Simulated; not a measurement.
All numbers below come from an electronic-structure code, DFT PBE, scalar-relativistic, plane waves, PAW. Several structures of TaSi2 from a search were relaxed, and the powder pattern of one of them was computed from 10° to 70° in 2θ (λ = 1.5406 Å).

Cu Kα1 powder pattern (kinematic, no thermal factors).
```
2θ (°)  relative intensity
 21.33                  16
 25.28                 100
 34.67                  46
 37.39                  11
 39.89                  75
 41.01                  26
 43.45                  28
 46.68                   5
 46.73                  48
 56.69                   7
 58.63                   3
 60.31                  10
 60.45                  19
 61.27                  21
 65.71                  15
 67.45                   2
 69.01                  15
 69.13                  15
```

Question: Which structure gives it?
A.

Space group P6_222 (No. 180). a = 4.806 Å, b = 4.806 Å, c = 6.597 Å, α = 90.00°, β = 90.00°, γ = 120.00°
```csv
atom,site,symmetry,x,y,z
Ta,3d,222,0.5000,0.0000,0.5000
Si,6j,..2,0.1589,0.3178,0.5000
```

B.

Space group Fddd:1 (No. 70). a = 4.799 Å, b = 8.537 Å, c = 8.661 Å, α = 90.00°, β = 90.00°, γ = 90.00°
```tsv
atom	site	symmetry	x	y	z
Ta	8b	222	0.5000	0.0000	0.0000
Si	16f	.2.	0.0000	0.8495	0.0000
```

C.

Space group I4/mmm (No. 139). a = 3.284 Å, b = 3.284 Å, c = 8.212 Å, α = 90.00°, β = 90.00°, γ = 90.00°
```csv
atom,site,symmetry,x,y,z
Ta,2a,4/mmm,0.0000,0.0000,0.0000
Si,4e,4mm,0.0000,0.0000,0.3318
```

Answer: A. Its strongest line, at 2θ = 25.28°, has d = λ/(2 sin θ) = 3.520 Å and is the (1 0 1) reflection of the conventional P6_222 cell with a = 4.806 Å, c = 6.597 Å. The others have their strongest lines at 23.6° (Fddd); 29.3° (I4/mmm). In energy it is the lowest of those shown.

These are computed cells and needn't be stable.

Run times: 3 of the runs behind this (PBE cell relaxation; inputs of 3 to 9 atoms) took 19 to 28 s of wall time each, on one thread of AMD EPYC 9R45 (Zen 5). Launch command: `dft run input.yaml --threads 1 --pin off --max-ram 2560MiB --backend cpu --events-out ev --progress --plain --runs-dir out`. The hosts were shared, and the program was a development build.
